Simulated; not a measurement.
The calculation used an electronic-structure code, DFT PBE, scalar-relativistic, plane waves, PAW. Settings: cutoff 420 eV, Γ-centred meshes spaced at most about 0.3 Å⁻¹, and about 0.25 Å⁻¹ or finer for metals (2π included), Gaussian smearing. No spin polarisation.

Temperature and zero-point effects are left out.

Two relaxed structures of Cd3SO2:

A.

Space group P3m1 (No. 156). a = 3.794 Å, b = 3.794 Å, c = 9.432 Å, α = 90.00°, β = 90.00°, γ = 120.00°
```tsv
atom	site	symmetry	x	y	z
Cd	1c	3m.	0.6667	0.3333	0.8833
Cd	1a	3m.	0.0000	0.0000	0.2790
Cd	1b	3m.	0.3333	0.6667	0.5824
S	1a	3m.	0.0000	0.0000	0.0083
O	1c	3m.	0.6667	0.3333	0.6497
O	1b	3m.	0.3333	0.6667	0.3473
```

B.

Space group Imm2 (No. 44). a = 3.814 Å, b = 11.489 Å, c = 5.326 Å, α = 90.00°, β = 90.00°, γ = 90.00°
```json
{"atom": "Cd", "site": "4d", "symmetry": "m..", "x": "0.0000", "y": "0.1837", "z": "0.2770"}
{"atom": "Cd", "site": "2b", "symmetry": "mm2", "x": "0.5000", "y": "0.0000", "z": "0.6915"}
{"atom": "S", "site": "2a", "symmetry": "mm2", "x": "0.0000", "y": "0.0000", "z": "0.0058"}
{"atom": "O", "site": "4d", "symmetry": "m..", "x": "0.5000", "y": "0.1718", "z": "0.4994"}
```

Question: Which would you expect to be lower, and how large is the difference?

Answer: B is lower, by 44 meV/atom. A has S and O ordered on zinc blende sites, space group P3m1 (No. 156), 19.6 Å³/atom and no gap on its mesh; B has S and O ordered on zinc blende sites, space group Imm2 (No. 44), 19.4 Å³/atom and no gap. In A, around Cd on its first site lie 1 O at 2.20 Å and 3 S at 2.49 Å; S is surrounded by 4 Cd at 2.49–2.55 Å; O on its first site is surrounded by 4 Cd at 2.20–2.28 Å; 3 more sites not described. In B, Cd on a site of symmetry m is surrounded by 3 O at 2.22–2.25 Å and 1 S at 2.56 Å; S is surrounded by 4 Cd at 2.54–2.56 Å; around O lie 4 Cd at 2.22–2.25 Å; 1 more site not described. Both come from invented guesses. The lowest form computed isn't among them: it has S and O ordered on wurtzite sites, space group Cmc2_1 (No. 36), 19.4 Å³/atom and lies 22 meV/atom below the best shown.

The zero gap of P3m1, Imm2 may come from the functional, which often closes small gaps. Cells relaxed within their symmetry can be saddle points. Some candidate types were left out of the draw beforehand, so a known form may be missing.
